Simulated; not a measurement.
## Is this InF structure stable?

It was reached by relaxing an invented guess, and it needn't be the stable form of this composition.

Computed with DFT PBE, scalar-relativistic, plane waves, PAW. Settings of the last relaxation (2-atom cell): 420 eV, 12×12×12 k points, Gaussian smearing of 0.02 eV, no spin polarisation.

```cif
data_structure
_symmetry_space_group_name_H-M 'P 1'
_symmetry_Int_Tables_number 1
_cell_length_a 4.9110
_cell_length_b 4.9110
_cell_length_c 4.9110
_cell_angle_alpha 43.502
_cell_angle_beta 43.502
_cell_angle_gamma 43.502
_cell_volume 50.93
loop_
_atom_site_label
_atom_site_type_symbol
_atom_site_fract_x
_atom_site_fract_y
_atom_site_fract_z
_atom_site_occupancy
In1 In 0.24349 0.24349 0.24349 1
F1 F 0.00526 0.00526 0.00526 1
```

The zero of energy is the elements' standard structures at the same level (F₂ as a molecule); no fitted shifts are applied.

Question: These tests were run: energy against the elements; phonons at Γ. What do they show?

Answer:

```
                       test                        result
energy against the elements                −1.550 eV/atom
               phonons at Γ  lowest optical mode 109 cm⁻¹
```

It fails none of these tests. Whether a mixture of other phases lies lower isn't tested here. Phonons away from Γ weren't computed.

No dispersion correction is applied, so the spacing and binding between layers, chains or molecules are poorly described. The run for the phonons used a 12×12×12 k mesh.

Wall times, where recorded: PBE single point (2 runs, 2 atoms), 1.5 to 6.3 s each; PBE cell relaxation (2 runs, 2 atoms), 58 s to 2.2 min each; PBE phonon run, 6.4 min. They ran on one thread of Arm Neoverse V1. Launch command: `dft run input.yaml --threads 1 --pin off --max-ram 2048MiB --backend cpu --events-out ev --progress --plain --runs-dir out`. This isn't a like-for-like benchmark. The hosts were shared, so the times are rough. The program was a development build.
